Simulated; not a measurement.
## The graphene monolayer between two gates

How does the graphene monolayer take up charge from its gate?

Main program and level: unnamed code; plane-wave DFT, PBE-D3(BJ), built-in PAW (set soft_1); PAW set soft_1, in the first sound run; inputs show where later runs differ.

## Step 1: The structure

The cell holds 2 atoms: 2 C. Its edges and angles: a = 2.467 Å, b = 2.467 Å, c = 31.000 Å, α = 90.0°, β = 90.0°, γ = 120.0°. Vacuum lies along c.

## Step 2: Relaxation

The starting cell is a guess, so the in-plane lattice and the atoms are relaxed first, with the slab cut off from its images along the normal.

The input, input.yaml:

```yaml
crystal:
  lattice:
    - [2.467, 0.0, 0.0]
    - [-1.2335, 2.1364846711, 0.0]
    - [0.0, 0.0, 31.0]
  atoms:
    - { symbol: C, position: [0.6666666667, 0.3333333333, 0.5] }
    - { symbol: C, position: [0.3333333333, 0.6666666667, 0.5] }
  periodic: [true, true, false]
kpoints:
  mp_grid: { grid: [18, 18, 1] }
hamiltonian:
  xc: pbe
  dispersion: d3bj
  pseudopotentials: { kind: paw, paw: { folder: soft_1 } }
scf:
  occupations: { method: fermi_dirac, width: 0.05 }
  convergence: { dr2_threshold: 1.0e-09 }
relax:
  f_tol: 0.004
  max_steps: 90
  cell: {}
output:
  write_potential: true
  write_density: true
  volumetric_format: npy
```

Command:

```console
$ dft run input.yaml --threads 4 --pin off --max-ram 8192MiB --backend cpu --events-out ev --progress --plain --runs-dir out
```

Numbers of over 12 decimals in the logs are rounded to 6 here.

What it wrote:

```text
Warning: relax.cell: scf.convergence.dr2_threshold = 1e-9 eV is looser than the 2e-10 eV advised for a relaxation that steers and ends on the stress (1e-10 eV for each atom of the cell: 2). What an SCF threshold leaves in a stress goes as its square root, and in the free energy as the threshold itself, and one threshold admits the most on a small cell: [figures from the program's tests cut] Set scf.convergence.dr2_threshold to 2e-10 eV or tighter. The threshold is an SCF's pass mark: one that does not reach it within its budget of iterations ends unconverged, or closes short of it on a stop that the run arms, and scf.convergence.dr2_threshold's page says what that costs each kind of run
Engine: dft, aarch64-unknown-linux-gnu
Pseudopotentials: kind: paw
Pseudopotential: C, paw, valence charge 4, recommended cutoff 420 eV (normal), soft_1/C.paw
Functional definition: PBE
  parameter kappa = 0.804
  parameter beta = 0.066725
  exchange = pbe_x(kappa = kappa, mu = beta*pi^2/3)
  correlation = pbe_c(beta = beta)
Crystal: 2 atoms, lattice volume = 163.392 Å³
Basis set: ecut = 420 eV, 3073 PW (Γ), exchange–correlation on 36×36×432 points (8 copies of the dense FFT grid, shifted against one another)
Bands: 8, of which v1, the nominal top of the filled ones, is band 4 counted from 1 (3 counted from 0)
Symmetry: 24 space group operations
Space group: P6/mmm (ITA 191), of the structure as read, at distance tolerance 5.5e-5 Å
k-points: 37 of 324
Non-local potential: C, projectors of the file, l = 0: 2, l = 1: 2, l = 2: 1
PAW form: soft (Blöchl's): semilocal exchange-correlation on the pseudo side does not see the compensation charge
PAW one-centre angular grid: C, 110 points (default); XC on 64 Gauss nodes
Initial density: superposition of atomic densities (neutral atoms: chi_scale 0, normalization atom)
Initial wavefunctions: pseudopotential atomic-orbital guess
Functional: x = pbe(κ = 0.804, μ = 0.219515), c = pbe(β = 0.066725)
SCF iter   1: F=—  HF=-503.217647 eV  |F-HF|=—  |Δ(HF+E_count)|=         —  Δρ=4.20e-2  dr2=2.63e0  ethr=3.10e-3  ⟨swp⟩=10.4  Hψ=3382  notcnv=0
preconditioner: auto → LDOS  [metal: Δε(μ)=0.000 eV  Ē_g=18.575 eV  σ=0.050 eV  W_gap=0.00  n_scr=16 (ndim 8)  ℏωp=8.2 eV  f_vac=0.838  D(μ)=0.12/eV (n_scr^D=2)  β→1.0]
SCF iter   2: F=—  HF=-502.217610 eV  |F-HF|=—  |Δ(HF+E_count)|=    1.00e0  Δρ=1.43e-2  dr2=3.59e-1  ethr=3.10e-3  ⟨swp⟩=4.7  Hψ=1237  notcnv=0
SCF iter   3: F=—  HF=-502.061969 eV  |F-HF|=—  |Δ(HF+E_count)|=   1.56e-1  Δρ=8.68e-4  dr2=1.17e-3  ethr=3.10e-3  ⟨swp⟩=3.7  Hψ=1027  notcnv=0
SCF iter   4: F=—  HF=-502.061317 eV  |F-HF|=—  |Δ(HF+E_count)|=   6.52e-4  Δρ=8.17e-5  dr2=8.32e-6  ethr=1.47e-5  ⟨swp⟩=3.9  Hψ=815  notcnv=0
SCF iter   5: F=—  HF=-502.061346 eV  |F-HF|=—  |Δ(HF+E_count)|=   2.86e-5  Δρ=1.27e-5  dr2=2.46e-7  ethr=1.04e-7  ⟨swp⟩=2.9  Hψ=645  notcnv=0
SCF iter   6: F=—  HF=-502.061353 eV  |F-HF|=—  |Δ(HF+E_count)|=   7.93e-6  Δρ=1.08e-6  dr2=1.05e-9  ethr=1.25e-11  ⟨swp⟩=9.9  Hψ=2204  notcnv=0
SCF iter   7: F=-502.061353 eV  HF=-502.061353 eV  |F-HF|=4.11e-10  |Δ(HF+E_count)|=   9.73e-9  Δρ=2.07e-7  dr2=9.32e-11  ethr=1.25e-11  ⟨swp⟩=8.4  Hψ=1468  notcnv=0
SCF 1 converged in 7 iterations: F = -502.061353 eV  dr2 = 9.32e-11
  greatest PAW one-centre occupation: 0.673 electrons in one spin orbital (limit 2), on the C atom at site 1 (counted from 0), in its partial waves of l = 0
relax step   1: F+E_penalty+E_count = -502.06135350 eV  Δ(F+E_penalty+E_count) = +0.000e0 eV  max|allowed force component| = 5.551e-16 eV/Å  Δτ_max = 0.0000 Å  P = -0.223 N/m  Ω = 163.392 Å³  fix = [c, alpha, beta]  reactions: c -0.000 N/m  (7 SCF iters, accepted)
Crystal: 2 atoms, lattice volume = 163.286 Å³
Initial density: handed on by an earlier stage of this run
Initial wavefunctions: those handed on with the density
iter 1 solved again at ethr=1.07e-7 eV; its pass at ethr=3.10e-3 eV (dr2=8.59e-6 eV) is discarded
SCF iter   1: F=—  HF=-502.061383 eV  |F-HF|=—  |Δ(HF+E_count)|=         —  Δρ=6.79e-5  dr2=8.55e-6  ethr=1.07e-7  ⟨swp⟩=2.7  Hψ=2162  notcnv=0
preconditioner: auto → LDOS  [metal: Δε(μ)=0.000 eV  Ē_g=16.157 eV  σ=0.050 eV  W_gap=0.00  n_scr=16 (ndim 8)  ℏωp=8.2 eV  f_vac=0.858  D(μ)=0.12/eV (n_scr^D=2)  β→1.0]
SCF iter   2: F=—  HF=-502.061401 eV  |F-HF|=—  |Δ(HF+E_count)|=   1.75e-5  Δρ=2.67e-5  dr2=1.26e-6  ethr=1.07e-7  ⟨swp⟩=2.1  Hψ=567  notcnv=0
SCF iter   3: F=—  HF=-502.061409 eV  |F-HF|=—  |Δ(HF+E_count)|=   8.52e-6  Δρ=1.18e-6  dr2=2.03e-9  ethr=1.58e-8  ⟨swp⟩=2.9  Hψ=552  notcnv=0
SCF iter   4: F=-502.061409 eV  HF=-502.061409 eV  |F-HF|=4.27e-10  |Δ(HF+E_count)|=   4.58e-8  Δρ=1.16e-7  dr2=3.31e-11  ethr=1.25e-11  ⟨swp⟩=10.0  Hψ=1690  notcnv=0
SCF 2 converged in 4 iterations: F = -502.061409 eV  dr2 = 3.31e-11
relax step   2: F+E_penalty+E_count = -502.06140914 eV  Δ(F+E_penalty+E_count) = -5.564e-5 eV  max|allowed force component| = 5.181e-16 eV/Å  Δτ_max = 0.0000 Å  P = -0.083 N/m  Ω = 163.286 Å³  energy of the carried Pulay correction = +2.294e-5 eV  fix = [c, alpha, beta]  reactions: c -0.000 N/m  (4 SCF iters, accepted)
Crystal: 2 atoms, lattice volume = 163.223 Å³
iter 1 solved again at ethr=3.73e-8 eV; its pass at ethr=3.10e-3 eV (dr2=2.98e-6 eV) is discarded
SCF iter   1: F=—  HF=-502.061401 eV  |F-HF|=—  |Δ(HF+E_count)|=         —  Δρ=4.01e-5  dr2=2.97e-6  ethr=3.73e-8  ⟨swp⟩=2.6  Hψ=2188  notcnv=0
SCF iter   2: F=—  HF=-502.061424 eV  |F-HF|=—  |Δ(HF+E_count)|=   2.32e-5  Δρ=1.57e-5  dr2=4.35e-7  ethr=3.71e-8  ⟨swp⟩=2.2  Hψ=495  notcnv=0
SCF iter   3: F=—  HF=-502.061428 eV  |F-HF|=—  |Δ(HF+E_count)|=   3.58e-6  Δρ=6.42e-7  dr2=5.42e-10  ethr=1.25e-11  ⟨swp⟩=9.8  Hψ=2242  notcnv=0
SCF iter   4: F=-502.061428 eV  HF=-502.061428 eV  |F-HF|=9.21e-11  |Δ(HF+E_count)|=   2.59e-8  Δρ=4.06e-8  dr2=1.07e-12  ethr=6.77e-12  ⟨swp⟩=6.7  Hψ=1659  notcnv=0
SCF 3 converged in 4 iterations: F = -502.061428 eV  dr2 = 1.07e-12
relax step   3: F+E_penalty+E_count = -502.06142786 eV  Δ(F+E_penalty+E_count) = -1.872e-5 eV  max|allowed force component| = 5.921e-16 eV/Å  Δτ_max = 0.0000 Å  P = +0.000 N/m  Ω = 163.223 Å³  energy of the carried Pulay correction = +3.646e-5 eV  fix = [c, alpha, beta]  reactions: c +0.000 N/m  (4 SCF iters, accepted)
Initial wavefunctions: pseudopotential atomic-orbital guess (no wavefunctions were taken with the density)
iter 1 solved again at ethr=4.02e-7 eV; its pass at ethr=3.10e-3 eV (dr2=3.22e-5 eV) is discarded
SCF iter   1: F=—  HF=-502.061363 eV  |F-HF|=—  |Δ(HF+E_count)|=         —  Δρ=1.51e-6  dr2=3.96e-10  ethr=4.02e-7  ⟨swp⟩=4.9  Hψ=4279  notcnv=0
eigensolver tolerance schedule: the retry pair's looser diagonalisation over-reported the residual by 81201.92 of it (diagonalisation noise at an unbounded share of the residual, at the tolerance the schedule requests for it); recorded, not acted on — ethr = c·dr2/N_el stays at c = 1.0e-1
preconditioner: auto → LDOS  [metal: Δε(μ)=0.000 eV  Ē_g=16.154 eV  σ=0.050 eV  W_gap=0.00  n_scr=16 (ndim 8)  ℏωp=8.2 eV  f_vac=0.858  D(μ)=0.12/eV (n_scr^D=2)  β→1.0]
SCF iter   2: F=—  HF=-502.061392 eV  |F-HF|=—  |Δ(HF+E_count)|=   2.93e-5  Δρ=2.69e-7  dr2=3.03e-11  ethr=4.95e-12  ⟨swp⟩=18.0  Hψ=2887  notcnv=0
SCF iter   3: F=-502.061392 eV  HF=-502.061392 eV  |F-HF|=7.67e-12  |Δ(HF+E_count)|=  4.68e-11  Δρ=2.87e-8  dr2=9.66e-13  ethr=1.00e-12  ⟨swp⟩=5.9  Hψ=1519  notcnv=0
SCF 4 converged in 3 iterations: F = -502.061392 eV  dr2 = 9.66e-13
relax step   4: F+E_penalty+E_count = -502.06139236 eV  Δ(F+E_penalty+E_count) = +3.550e-5 eV  max|allowed force component| = 5.921e-16 eV/Å  Δτ_max = 0.0000 Å  P = -0.001 N/m  Ω = 163.223 Å³  fix = [c, alpha, beta]  reactions: c -0.000 N/m  stress off target by 1.24e-3 N/m on what of the cell is left free  SCF on the basis re-selected at this cell (its energy is not comparable with the rows above)  (3 SCF iters)
basis re-selected at this cell: Δ(F+E_penalty+E_count) = +3.550e-5 eV, ΔP = -0.001 N/m vs the last step (what re-selecting the basis moved, of the pressure what is left beyond the Pulay correction that the steps carried, after the strain that the cell walked since its last selection, with what the two solves' SCF thresholds leave and, on support functions, any second-order correction that the steps lacked; it is no m [...]
WARN: The output density's exchange-correlation potential varies sharply where the density is thin. Do not read a vacuum level from v_tot or v_xc, or from such a field of the output density. On a cell that repeats whose density bears no net charge and no dipole along the vacuum's axis use v_es (v_loc + v_h of the components); under efield.dipole_correction with no amplitude use v_es + v_field, which holds any externa [...]
SCF converged after 3 iterations
Free energy (F): -502.061392 eV
Harris-Foulkes:  -502.061392 eV  (|F-HF|=7.67e-12)
Internal energy: -502.060537 eV  (E = F + TS)
E sigma→0 (E₀):  -502.060964 eV
Entropy (-TS):   -0.000856 eV (-0.428 meV/atom)
Fermi energy:    -4.243343 eV
--- Per-component energies (eV) ---
  E_band       = -107.161810
  E_kinetic    = 176.906596
  E_local      = -8110.941997  (includes V_loc(G=0)·N_el)
  E_nonlocal   = 46.862703
  E_hartree    = 3955.624188
  E_xc         = -93.854103
  E_vxc        = -115.560159  (∫ρ·V_xc dr)
  E_paw        = -200.192560  (= ΣΔE_a)
  E_vpaw       = -15.677330  (= ΣTr[D̂ρ^β])
  E_aug_tail   = 0.000033  (compensation charges beyond the density's cutoff)
  E_ewald      = 3723.711728
  E_disp       = -0.177124  (pairwise vdW)
  E_smearing   = -0.000856  (= −TS)
  E_closure    = -0.000000  (closes the sum)
  Σ components = -502.061392   (vs F -502.061392, Δ=0.00e0)
--- Forces (eV/Å), atoms counted from 1 ---
  atom   1  C     -0.00000000     0.00000000     0.00000000
  atom   2  C     -0.00000000    -0.00000000    -0.00000000
  max |Σ_I F_I| component: 1.48e-16 eV/Å
--- 2D stress c σ (N/m, compression-positive) ---
       -0.001237      -0.000000       0.000000
       -0.000000      -0.001237       0.000000
        0.000000       0.000000      -0.000000
  P = ½ c Tr σ = -0.0012 N/m
--- Band table (eV; the first three rows and the last of 37) ---
  k-point 0: bands = ["-23.7726", "-11.8685", "-7.2876", "-7.2876", "-0.9831", "-0.2200", "0.2268", "0.3454"]
  k-point 1: bands = ["-23.6998", "-11.7812", "-7.5858", "-7.4443", "-0.8842", "-0.1195", "0.3284", "0.4467"]
  k-point 2: bands = ["-23.4815", "-11.5202", "-8.4044", "-7.8607", "-0.5872", "0.1818", "0.6331", "0.7507"]
  k-point 36: bands = ["-16.8521", "-16.8521", "-14.8161", "-4.2433", "-4.2433", "6.3739", "8.6263", "8.6263"]
  the weakly bound empty levels are not read free of the cell's end (no_gap_told)
--- Relaxed structure (3 steps of the walk, 3 accepted, 1 SCFs on fresh bases) ---
  F+E_penalty+E_count = -502.06139236 eV   max|allowed force component| = 5.921e-16 eV/Å   (the final SCF, on the basis selected at the relaxed cell)
  cell:  # Å, volume = 163.2230 Å³
    - [2.465724, 0.0, 0]
    - [-1.232862, 2.135380, 0]
    - [0, 0, 31.0]
  atoms:
    - { symbol: C, position: [0.666667, 0.333333, 0.5] }
    - { symbol: C, position: [0.333333, 0.666667, 0.5] }
```

Wall time 4.1 s (4 threads of Arm Neoverse V1, shared host); peak memory 0.43 GiB.

Little changed from the start: no atom moved by 0.005 Å and no cell edge by 0.1 %.

This step gave:

```
energy at zero smearing : -502.0610 eV
```

The lattice constant a goes from 2.467 to 2.466 Å.

[end of part 1 of 3]

[Logs are printed without paths, hosts, clocks, repeated set-up lines and the standing remarks that a program may print on its own settings, such as how far it seeks lower states.]

[Hosts, paths, dates, database ids (printed as entryN), source tags and the programs' standing remarks are cut or masked in the printed files.]

[Maps of the electrostatic potential energy from the program leave out the sawtooth potential of an applied field or a dipole correction, so their vacuum need not be flat; planar profiles and work functions include it.]
